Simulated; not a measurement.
# ZnCd₃SO: competing structures

Computed with an electronic-structure code, DFT PBE, scalar-relativistic, plane waves, PAW. All cells share a 420 eV cutoff and Γ-centred k meshes spaced at most about 0.3 Å⁻¹ (about 0.25 or finer for metals, 2π included). No spin polarisation.

Energies over the elements count from the elements' standard structures at the same level (O₂ as a molecule), with no fitted energy shifts.

All energies are static (0 K, no zero-point motion). Only the structures computed here compete, so a lower one can exist. The reference form of S is held partly by dispersion forces, which this level lacks.

Invented guesses were relaxed alike, and ends that match in structure were merged. ΔE counts from the first row. Coordination counts O or S atoms around Cd and Zn (for each partner element, those within 1.25 times its shortest distance or 1.15 times the sum of covalent radii, where it is the nearest in units of that sum or under 1.3; a plus sign parts groups by distance over the sum of covalent radii; the shortest distance is added where it exceeds 1.18 times the sum of covalent radii; a slash parts the counts of unlike sites). The ends were matched against large subsets of the Crystallography Open Database and the Materials Project, so a missing match doesn't prove that a structure is unreported.

```
#  reached from  type and space group  atoms  Å³/atom                          coordination  ΔE (meV/atom)  gap on mesh (eV)  in databases
1   random cell      P4/mmm (No. 123)      6     26.0               Zn 2, Cd 2/4 from 3.7 Å              0              0.00      no match
2   random cell        P6mm (No. 183)      6     33.5               Zn 1, Cd 1/3 from 3.6 Å            183              0.00      no match
3   random cell      P4/mmm (No. 123)      6     23.0    Zn 4 from 3.8 Å, Cd 2/8 from 4.5 Å            360              0.00      no match
4   random cell      P4/mmm (No. 123)      6     22.2  Zn 2+8 from 5.1 Å, Cd 1/8 from 5.7 Å            396              0.00      no match
```

The lowest: Space group P4/mmm (No. 123), tetragonal, a = 6.084 Å, c = 4.219 Å. Around Zn lie 2 S at 2.11 Å and 4 Cd at 3.04 Å; Cd on a site of symmetry mmm has 2 Cd at 3.04 Å and 2 Zn at 3.04 Å; around Cd on a site of symmetry 4/mmm lie 2 O at 2.11 Å and 4 Cd at 3.04 Å; around S lie 2 Zn at 2.11 Å; O has 2 Cd at 2.11 Å. Its energy over the elements is +0.05 eV/atom. The separate elements lie lower, so it is unstable against them. An observed structure of this formula, if there is one, may be missing.

```
Zn Cd S O
1.0
     6.08448    0.00000    0.00000
     0.00000    6.08448    0.00000
     0.00000    0.00000    4.21885
Zn Cd S O
1 3 1 1
Direct
  0.50000 0.50000 0.00000
  0.50000 0.00000 0.00000
  0.00000 0.50000 0.00000
  0.00000 0.00000 0.00000
  0.50000 0.50000 0.50000
  0.00000 0.00000 0.50000
```

The second: Space group P6mm (No. 183), hexagonal, a = 5.099 Å, c = 8.934 Å. Around Zn lie 1 S at 2.31 Å and 1 Cd at 2.64 Å; around Cd on a site of symmetry 6mm lie 1 O at 2.38 Å, 1 Zn at 2.64 Å and 6 Cd at 2.97 Å; S is surrounded by 1 O at 1.59 Å and 1 Zn at 2.31 Å; O has 1 S at 1.59 Å and 1 Cd at 2.38 Å; 1 more site not described. Counting O or S atoms around Cd and Zn, the first has Zn 2, Cd 2/4 from 3.7 Å and the second has Zn 1, Cd 1/3 from 3.6 Å. Cells relaxed within their symmetry can be saddle points. Some structure types and database cells were kept out of the candidates from the start, so a known form may be missing.
